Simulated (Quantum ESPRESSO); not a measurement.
# Grüneisen parameters and expansion of ZnSe (F-43m), part 3 of 9

Aim: how the vibrations of ZnSe shift with volume, and the expansion that follows.

Quantum ESPRESSO 7.5; DFT LDA, scalar-relativistic, plane waves, GBRV ultrasoft pseudopotentials.

So far. Step 2 (Probe on a coarse mesh): The start is under -3.3 GPa at this level and looks like an insulator or semiconductor on this mesh. Step 3 (Finding the static equilibrium): After the last step pw.x solved the final cell once more on a basis chosen for it, which moves the energy without moving the atoms.

**4. Self-consistent run**

A tight ground state at this cell gives the energy of this member; its pressure is the stress at this cutoff, which can carry an offset from the finite basis.

Contents of scf.in:

```
&CONTROL
  calculation = 'scf'
  prefix      = 'x'
  outdir      = './tmp'
  pseudo_dir  = './pseudo'
  tprnfor     = .true.
  tstress     = .true.
/
&SYSTEM
  ibrav       = 0
  nat         = 2
  ntyp        = 2
  ecutwfc     = 45.0
  ecutrho     = 270.0
  occupations = 'fixed'
  nbnd        = 15
/
&ELECTRONS
  conv_thr         = 1.0d-12
  mixing_beta      = 0.7
  electron_maxstep = 100
/
ATOMIC_SPECIES
 Zn     65.3800  Zn.upf
 Se     78.9710  Se.upf
CELL_PARAMETERS angstrom
     0.000000000    2.781582612    2.781582612
     2.781582612    0.000000000    2.781582612
     2.781582612    2.781582612    0.000000000
ATOMIC_POSITIONS crystal
 Zn     0.000000000   0.000000000   0.000000000
 Se     0.250000000   0.250000000   0.250000000
K_POINTS automatic
 8 8 8 0 0 0
```

On the command line:

```console
> OMP_NUM_THREADS=1 mpirun -n 8 pw.x -nk 8 -in scf.in > scf.out
```

Output:

```text
[banner, memory and clock lines left out]
Program PWSCF v.7.5

     Message from routine setup:
     using ibrav=0 with symmetry is DISCOURAGED, use correct ibrav instead

     G-vector sticks info

     bravais-lattice index     =            0
     lattice parameter (alat)  =       7.4337  a.u.
     unit-cell volume          =     290.4708 (a.u.)^3
     number of atoms/cell      =            2
     number of atomic types    =            2
     number of electrons       =        26.00
     number of Kohn-Sham states=           15
     kinetic-energy cutoff     =      45.0000  Ry
     charge density cutoff     =     270.0000  Ry
     scf convergence threshold =      1.0E-12
     mixing beta               =       0.7000
     number of iterations used =            8  plain     mixing
     Exchange-correlation= SLA  PZ   NOGX NOGC
                           (   1   1   0   0   0   0   0)

     celldm(1)=   7.433714  celldm(2)=   0.000000  celldm(3)=   0.000000
     celldm(4)=   0.000000  celldm(5)=   0.000000  celldm(6)=   0.000000

     crystal axes: (cart. coord. in units of alat)
               a(1) = (   0.000000   0.707107   0.707107 )
               a(2) = (   0.707107   0.000000   0.707107 )
               a(3) = (   0.707107   0.707107   0.000000 )

     reciprocal axes: (cart. coord. in units 2 pi/alat)
               b(1) = ( -0.707107  0.707107  0.707107 )
               b(2) = (  0.707107 -0.707107  0.707107 )
               b(3) = (  0.707107  0.707107 -0.707107 )

     PseudoPot. # 1 for Zn read from file:
     ./pseudo/Zn.upf
     Pseudo is Ultrasoft, Zval = 20.0
     Using radial grid of  943 points,  6 beta functions with:
                l(1) =   0
                l(2) =   0
                l(3) =   1
                l(4) =   1
                l(5) =   2
                l(6) =   2
     Q(r) pseudized with  8 coefficients,  rinner =    1.100   1.100   1.100
                                                       1.100   1.100

     PseudoPot. # 2 for Se read from file:
     ./pseudo/Se.upf
     Pseudo is Ultrasoft + core correction, Zval =  6.0
     Using radial grid of  877 points,  6 beta functions with:
                l(1) =   0
                l(2) =   0
                l(3) =   1
                l(4) =   1
                l(5) =   2
                l(6) =   2
     Q(r) pseudized with  8 coefficients,  rinner =    1.300   1.300   1.300
                                                       1.300   1.300

     atomic species   valence    mass     pseudopotential
     Zn               20.00    65.38000     Zn( 1.00)
     Se                6.00    78.97100     Se( 1.00)

     24 Sym. Ops. (no inversion) found

   Cartesian axes

     site n.     atom                  positions (alat units)
         1        Zn     tau(   1) = (   0.0000000   0.0000000   0.0000000  )
         2        Se     tau(   2) = (   0.3535534   0.3535534   0.3535534  )

     number of k points=    29
                       cart. coord. in units 2pi/alat
        k(    1) = (   0.0000000   0.0000000   0.0000000), wk =   0.0039062
        k(    2) = (   0.0883883   0.0883883  -0.0883883), wk =   0.0312500
        k(    3) = (   0.1767767   0.1767767  -0.1767767), wk =   0.0312500
        k(    4) = (   0.2651650   0.2651650  -0.2651650), wk =   0.0312500
        k(    5) = (  -0.3535534  -0.3535534   0.3535534), wk =   0.0156250
        k(    6) = (   0.1767767   0.0000000   0.0000000), wk =   0.0234375
        k(    7) = (   0.2651650   0.0883883  -0.0883883), wk =   0.0937500
        k(    8) = (   0.3535534   0.1767767  -0.1767767), wk =   0.0937500
        k(    9) = (  -0.2651650  -0.4419417   0.4419417), wk =   0.0937500
        k(   10) = (  -0.1767767  -0.3535534   0.3535534), wk =   0.0937500
        k(   11) = (  -0.0883883  -0.2651650   0.2651650), wk =   0.0937500
        k(   12) = (   0.0000000  -0.1767767   0.1767767), wk =   0.0468750
        k(   13) = (   0.3535534   0.0000000   0.0000000), wk =   0.0234375
        k(   14) = (   0.4419417   0.0883883  -0.0883883), wk =   0.0937500
        k(   15) = (  -0.1767767  -0.5303301   0.5303301), wk =   0.0937500
        k(   16) = (  -0.0883883  -0.4419417   0.4419417), wk =   0.0937500
[...]
k(   22) = (   0.3535534   0.1767767   0.0000000), wk =   0.0937500
        k(   23) = (  -0.2651650  -0.4419417   0.6187184), wk =   0.1875000
        k(   24) = (  -0.1767767  -0.3535534   0.5303301), wk =   0.0937500
        k(   25) = (  -0.1767767  -0.5303301   0.7071068), wk =   0.0937500
        k(   26) = (  -0.0883883  -0.4419417   0.6187184), wk =   0.1875000
        k(   27) = (   0.0000000  -0.3535534   0.5303301), wk =   0.0937500
        k(   28) = (  -0.7071068   0.1767767  -0.0000000), wk =   0.0468750
        k(   29) = (  -0.7071068   0.3535534   0.0000000), wk =   0.0234375

     Dense  grid:    21883 G-vectors     FFT dimensions: (  40,  40,  40)

     Smooth grid:    11791 G-vectors     FFT dimensions: (  32,  32,  32)

     Initial potential from superposition of free atoms

     starting charge      25.9998, renormalised to      26.0000
     Starting wfcs are   17 randomized atomic wfcs

     per-process dynamical memory:    27.4 Mb

     Self-consistent Calculation

     iteration #  1     ecut=    45.00 Ry     beta= 0.70
     Davidson diagonalization with overlap
     ethr =  1.00E-02,  avg # of iterations =  2.9

     Threshold (ethr) on eigenvalues was too large:
     Diagonalizing with lowered threshold

     Davidson diagonalization with overlap
     ethr =  2.75E-04,  avg # of iterations =  2.2

     total energy              =    -504.49514420 Ry
     estimated scf accuracy    <       0.07154622 Ry

     iteration #  2     ecut=    45.00 Ry     beta= 0.70
     Davidson diagonalization with overlap
     ethr =  2.75E-04,  avg # of iterations =  2.8

     total energy              =    -504.50967806 Ry
     estimated scf accuracy    <       0.07411269 Ry

     iteration #  3     ecut=    45.00 Ry     beta= 0.70
     Davidson diagonalization with overlap
     ethr =  2.75E-04,  avg # of iterations =  2.1

     total energy              =    -504.52594075 Ry
     estimated scf accuracy    <       0.00143860 Ry

     iteration #  4     ecut=    45.00 Ry     beta= 0.70
     Davidson diagonalization with overlap
     ethr =  5.53E-06,  avg # of iterations =  3.0

     total energy              =    -504.52619808 Ry
     estimated scf accuracy    <       0.00007947 Ry

     iteration #  5     ecut=    45.00 Ry     beta= 0.70
     Davidson diagonalization with overlap
     ethr =  3.06E-07,  avg # of iterations =  3.7

     total energy              =    -504.52621495 Ry
     estimated scf accuracy    <       0.00000101 Ry

     iteration #  6     ecut=    45.00 Ry     beta= 0.70
     Davidson diagonalization with overlap
     ethr =  3.88E-09,  avg # of iterations =  7.1

     total energy              =    -504.52621884 Ry
     estimated scf accuracy    <       0.00000012 Ry

     iteration #  7     ecut=    45.00 Ry     beta= 0.70
     Davidson diagonalization with overlap
     ethr =  4.47E-10,  avg # of iterations =  3.3

     total energy              =    -504.52621889 Ry
     estimated scf accuracy    <       0.00000004 Ry

     iteration #  8     ecut=    45.00 Ry     beta= 0.70
     Davidson diagonalization with overlap
     ethr =  1.40E-10,  avg # of iterations =  2.8

     total energy              =    -504.52621890 Ry
     estimated scf accuracy    <          5.0E-11 Ry

     iteration #  9     ecut=    45.00 Ry     beta= 0.70
     Davidson diagonalization with overlap
     ethr =  1.92E-13,  avg # of iterations = 12.6

     total energy              =    -504.52621890 Ry
     estimated scf accuracy    <          7.1E-11 Ry

     iteration # 10     ecut=    45.00 Ry     beta= 0.70
     Davidson diagonalization with overlap
     ethr =  1.92E-13,  avg # of iterations =  2.0

     total energy              =    -504.52621890 Ry
     estimated scf accuracy    <          3.6E-12 Ry

     iteration # 11     ecut=    45.00 Ry     beta= 0.70
     Davidson diagonalization with overlap
     ethr =  1.00E-13,  avg # of iterations =  1.4

     End of self-consistent calculation

          k = 0.0000 0.0000 0.0000 (  1459 PWs)   bands (ev):

  -117.8139 -72.4449 -72.4449 -72.4449  -6.9043  -0.0765  -0.0765  -0.0765
     0.3382   0.3382   6.7970   6.7970   6.7970   8.0479  12.4812

          k = 0.0884 0.0884-0.0884 (  1456 PWs)   bands (ev):

  -117.8139 -72.4449 -72.4449 -72.4449  -6.7919  -0.0734  -0.0588  -0.0588
     0.3365   0.3365   5.3770   6.6258   6.6258   9.0741  12.4394

          k = 0.1768 0.1768-0.1768 (  1468 PWs)   bands (ev):

  -117.8139 -72.4452 -72.4449 -72.4449  -6.4982  -0.0251  -0.0200  -0.0200
     0.3378   0.3378   3.5300   6.2645   6.2645   9.4872  13.3567

          k = 0.2652 0.2652-0.2652 (  1471 PWs)   bands (ev):

  -117.8140 -72.4452 -72.4450 -72.4450  -6.1645   0.0108   0.0108   0.1780
     0.3500   0.3500   1.9752   5.9531   5.9531   9.3302  13.1559

          k =-0.3536-0.3536 0.3536 (  1476 PWs)   bands (ev):

  -117.8140 -72.4453 -72.4450 -72.4450  -6.0111   0.0206   0.0206   0.3589
     0.3589   0.5147   1.1279   5.8346   5.8346   9.2384  13.0777

          k = 0.1768 0.0000 0.0000 (  1459 PWs)   bands (ev):

  -117.8139 -72.4450 -72.4449 -72.4449  -6.7543  -0.0910  -0.0434  -0.0434
     0.3246   0.3464   5.3925   6.3177   6.3177   9.5636  11.6821

          k = 0.2652 0.0884-0.0884 (  1471 PWs)   bands (ev):

  -117.8140 -72.4451 -72.4450 -72.4450  -6.5201  -0.0790  -0.0023  -0.0004
     0.3178   0.3535   4.0142   5.8961   5.9489  10.2518  11.6542

          k = 0.3536 0.1768-0.1768 (  1476 PWs)   bands (ev):

  -117.8140 -72.4452 -72.4450 -72.4450  -6.1945  -0.0110   0.0341   0.0986
     0.3392   0.3616   2.4872   5.4675   5.6085  10.1921  12.4414

          k =-0.2652-0.4419 0.4419 (  1478 PWs)   bands (ev):

  -117.8140 -72.4453 -72.4450 -72.4450  -5.9719   0.0196   0.0468   0.3012
     0.3611   0.4883   1.3893   5.0803   5.5767  10.0818  12.5273

          k =-0.1768-0.3536 0.3536 (  1485 PWs)   bands (ev):

  -117.8140 -72.4453 -72.4451 -72.4450  -6.0233   0.0232   0.0367   0.2766
     0.3420   0.4039   1.6771   4.9486   5.8099  10.1321  12.7021

          k =-0.0884-0.2652 0.2652 (  1478 PWs)   bands (ev):

  -117.8140 -72.4452 -72.4450 -72.4450  -6.3062   0.0027   0.0045   0.0377
     0.3238   0.3606   2.9646   5.1569   6.2106  10.2624  12.9062

          k = 0.0000-0.1768 0.1768 (  1464 PWs)   bands (ev):

  -117.8139 -72.4451 -72.4450 -72.4449  -6.6183  -0.0644  -0.0371  -0.0217
     0.3248   0.3464   4.4087   5.7943   6.5714   9.9061  12.2485

          k = 0.3536 0.0000 0.0000 (  1475 PWs)   bands (ev):

  -117.8140 -72.4451 -72.4450 -72.4450  -6.3615  -0.1082   0.0468   0.0468
     0.3063   0.3659   3.7493   5.4046   5.4046  10.5214  10.8033

          k = 0.4419 0.0884-0.0884 (  1481 PWs)   bands (ev):

  -117.8140 -72.4452 -72.4451 -72.4450  -6.0946  -0.0680   0.0945   0.1076
     0.3393   0.3742   2.7881   4.8057   5.0703  10.3862  11.1944

          k =-0.1768-0.5303 0.5303 (  1478 PWs)   bands (ev):

  -117.8140 -72.4452 -72.4451 -72.4450  -5.8701   0.0030   0.1129   0.2127
     0.3689   0.4901   1.8609   4.0984   5.0341  10.3905  12.3965

          k =-0.0884-0.4419 0.4419 (  1490 PWs)   bands (ev):

  -117.8140 -72.4453 -72.4452 -72.4451  -5.8443   0.0258   0.0980   0.2943
     0.3442   0.5473   1.6799   3.7068   5.3104  10.6263  12.9521

          k = 0.0000-0.3536 0.3536 (  1478 PWs)   bands (ev):

[...]
k = 0.5303-0.0000 0.0000 (  1479 PWs)   bands (ev):

[...]
k =-0.0884-0.6187 0.6187 (  1483 PWs)   bands (ev):

[...]
k = 0.0000-0.5303 0.5303 (  1480 PWs)   bands (ev):

[...]
k =-0.7071 0.0000 0.0000 (  1476 PWs)   bands (ev):

[...]
k = 0.3536 0.1768 0.0000 (  1476 PWs)   bands (ev):

  -117.8140 -72.4451 -72.4451 -72.4450  -6.2672  -0.0464   0.0355   0.0613
     0.3197   0.3663   3.1856   4.8628   5.7661  11.0112  11.5116

          k =-0.2652-0.4419 0.6187 (  1483 PWs)   bands (ev):

  -117.8140 -72.4452 -72.4451 -72.4450  -5.9875   0.0224   0.0617   0.1941
     0.3504   0.4047   2.1392   4.2825   5.3669  11.0722  12.2177

          k =-0.1768-0.3536 0.5303 (  1494 PWs)   bands (ev):

  -117.8140 -72.4453 -72.4452 -72.4451  -5.8620   0.0333   0.0790   0.2953
     0.3449   0.5739   1.5088   4.1434   5.1673  11.0363  12.1554

          k =-0.1768-0.5303 0.7071 (  1485 PWs)   bands (ev):

  -117.8140 -72.4452 -72.4451 -72.4451  -5.8781  -0.0221   0.1192   0.1844
     0.3718   0.4342   2.2129   4.1829   4.6736  10.7347  11.1976

          k =-0.0884-0.4419 0.6187 (  1487 PWs)   bands (ev):

  -117.8140 -72.4452 -72.4452 -72.4451  -5.7506   0.0258   0.1353   0.2581
     0.3472   0.6146   1.7723   3.6120   4.5068  11.0372  12.4116

          k = 0.0000-0.3536 0.5303 (  1482 PWs)   bands (ev):

  -117.8140 -72.4452 -72.4451 -72.4451  -5.7992   0.0412   0.1054   0.2858
     0.3311   0.5583   1.8649   3.4908   4.8437  11.3988  12.7808

          k =-0.7071 0.1768-0.0000 (  1490 PWs)   bands (ev):

  -117.8140 -72.4453 -72.4451 -72.4451  -5.7035  -0.0170   0.1776   0.2257
     0.3716   0.6114   1.7347   4.0549   4.0828  10.4363  11.0140

          k =-0.7071 0.3536 0.0000 (  1480 PWs)   bands (ev):

  -117.8140 -72.4452 -72.4452 -72.4451  -5.7005   0.0425   0.1547   0.2943
     0.3030   0.6843   1.7595   3.7557   3.8194  12.1434  12.4944

     highest occupied, lowest unoccupied level (ev):     6.7970    8.0479

!    total energy              =    -504.52621890 Ry
     estimated scf accuracy    <          6.4E-14 Ry

     The total energy is the sum of the following terms:
     one-electron contribution =    -463.36254541 Ry
     hartree contribution      =     238.19490986 Ry
     xc contribution           =     -70.90296075 Ry
     ewald contribution        =    -208.45562260 Ry

     convergence has been achieved in  11 iterations

     Forces acting on atoms (cartesian axes, Ry/au):

     atom    1 type  1   force =    -0.00000000   -0.00000000    0.00000000
     atom    2 type  2   force =     0.00000000    0.00000000   -0.00000000

     Total force =     0.000000     Total SCF correction =     0.000000

     Computing stress (Cartesian axis) and pressure

          total   stress  (Ry/bohr**3)                   (kbar)     P=        0.51
   0.00000347   0.00000000  -0.00000000            0.51        0.00       -0.00
   0.00000000   0.00000347  -0.00000000            0.00        0.51       -0.00
  -0.00000000  -0.00000000   0.00000347           -0.00       -0.00        0.51

     XML data file, charge density, pseudopotentials, collected wavefunctions
```

Run time: 3.5 s. Hardware: 8 MPI ranks of Arm Neoverse V1, shared host.

On a basis chosen for the relaxed cell the pressure is 0.051 GPa, small enough for phonons.

[end of part 3 of 9]

[Logs are printed without paths, hosts, clocks, repeated set-up lines and the standing remarks that a program may print on its own settings, such as how far it seeks lower states.]

[Hosts, paths, dates, database ids (printed as entryN), source tags and the programs' standing remarks are cut or masked in the printed files.]

[A step with changed settings may run another functional than the one named; its input shows which.]

[Of the runs on displaced cells, only some may be shown.]
